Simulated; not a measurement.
# The cost of changing the moment of EuSe (rocksalt structure)

Computed with an electronic-structure code (plane waves, PAW): LDA+U, U_eff = 6.0 eV (Dudarev form) on Eu f, fully localised double counting, collinear spin, scalar-relativistic, 420 eV, PAW set soft_2 (made for PBE), 5×5×5 mesh, Gaussian smearing of 0.05 eV.

```xyz
2
Lattice="0.0000 3.0890 3.0890 3.0890 0.0000 3.0890 3.0890 3.0890 0.0000" Properties=species:S:1:pos:R:3 pbc="T T T"
Eu    3.0890    3.0890    3.0890
Se    0.0000    0.0000    0.0000
```

The structure type is one reported for this compound, at the reported volume.

Cell and atoms stay fixed. The reference is a free state that was started with parallel moments (start: symmetry kept, no search) and keeps them. It has a gap of 0.78 eV and a whole-number cell moment of 7 μB, as a collinear insulator must have; cell moment 7.00 μB, site moments in spheres Eu 6.89; Se -0.06 μB, shell filling Eu 7↑ 0↓, 6.99 e. A natural orbital (eigenvector of a shell's occupation matrix) is counted as filled above 0.75 (0.9 in a metal) and as partly filled from 0.35 up to that; ↑ and ↓ are the spin channels. The formal moment from which the starts were built is 7 μB a cell. The total moment M = N↑ − N↓ was then locked, each spin with its own Fermi level. Locks at 70 % of the formal moment or more started from the reference's natural orbitals, filled by rank with the formal electron count; the others from atoms with scaled moments, and the lock at zero from atoms without moments.

| M (μB/cell) | ΔE (meV/atom) | ΔE (eV/cell) | site moments (μB) | shell filling | E_F↑ − E_F↓ (eV) | flags |
| --- | --- | --- | --- | --- | --- | --- |
| 0.00 | 8692.1 | 17.38 | under 0.05 | Eu 0↑(+7 partly) 0↓(+7 partly), 6.77 e | 0.00 | possible saddle point |
| 7.00 | 0.0 | 0.00 | Eu 6.89; Se -0.06 | Eu 7↑ 0↓, 6.99 e | – | – |
| 7.70 | 520.8 | 1.04 | Eu 6.99; Se 0.24 | Eu 7↑ 0↓, 6.99 e | 3.59 | – |

ΔE counts from the reference.

Problem. What does a lock at M = 5.25 μB give?

Solution. ΔE = 1554.1 meV/atom (3.11 eV per cell), site moments Eu 6.35; Se -0.53 μB, filling Eu 7↑ 0↓, 6.74 e.

Turning one electron's spin changes M by 2 μB. From the reference, going to 7.70 μB turns 0.35 electrons from spin down to up and costs 1.04 eV, or 2.98 eV per electron turned; going to 5.25 μB turns 0.88 electrons from spin up to down and costs 3.11 eV, or 3.55 eV per electron turned. In a gapped state the first turned electron must leave a filled band of one spin for an empty band of the other, so E(M) has a kink at the free moment. Where both spins are metallic, the slope dE/dM is half the difference of the two Fermi levels, 1.80 eV/μB at M = 7.70 μB. A straight line of that slope from the reference gives 1.80 × 0.70 = 1.257 eV, against 1.042 eV found.

At M = 0.00 μB the count of filled and partly filled orbitals of each spin differs from the reference's, which may be the change of moment itself or a change of state.

At M = 7.70 μB the shells keep most of their moment (N↑ − N↓ summed over them changes by 0.01), so the lock is met mostly by polarising the anion and conduction bands.

For M = 5.25 μB: With J = 0 the Hubbard energy is (U/2) Σ λ(1 − λ), a penalty on fractional natural occupations. The sums Σ λ(1 − λ) over the cell's shells are 0.04 for the reference and 0.29 for the locked state, which at U/2 = 3.00 eV give 0.11 and 0.86 eV per cell. Of the difference of 3.11 eV per cell, the Hubbard term gives 0.76 eV and all other terms 2.35 eV, so the Hubbard term itself makes little of it, though U shapes both states. The other terms are taken on each state's own density, so they aren't the result of a run without U.

In the reference the fixed cell carries a pressure of -3.3 GPa (the cell is larger than this level of theory would relax to); relaxing would change energies and could change the order of close states.

With one Eu ion in the cell, Eu moments can't oppose each other.

The points needn't share one orbital state, so they needn't lie on one smooth curve, and a lower state can't be excluded at any of them. In the free reference state the Eu 4f shell holds 6.99 electrons, the count of the divalent ion that the formula's charges ask for. For metallic states the mesh is coarse, so energy differences carry some meV/atom. Spin–orbit coupling is left out. U is one value of a scan, not fitted to this compound, so the states needn't resemble the real material's. A gap on the mesh alone may shrink between mesh points.

Cost: 10 timed runs behind this (inputs of 2 atoms) took 5.8 to 16 s of wall time each (median 7.9 s), on 2 threads of AMD EPYC 7571. Launch command: `dft run input.yaml --threads 2 --pin off --max-ram 3072MiB --backend cpu --events-out ev --progress --plain --runs-dir out`. The hosts were shared with other jobs. The program was a development build.
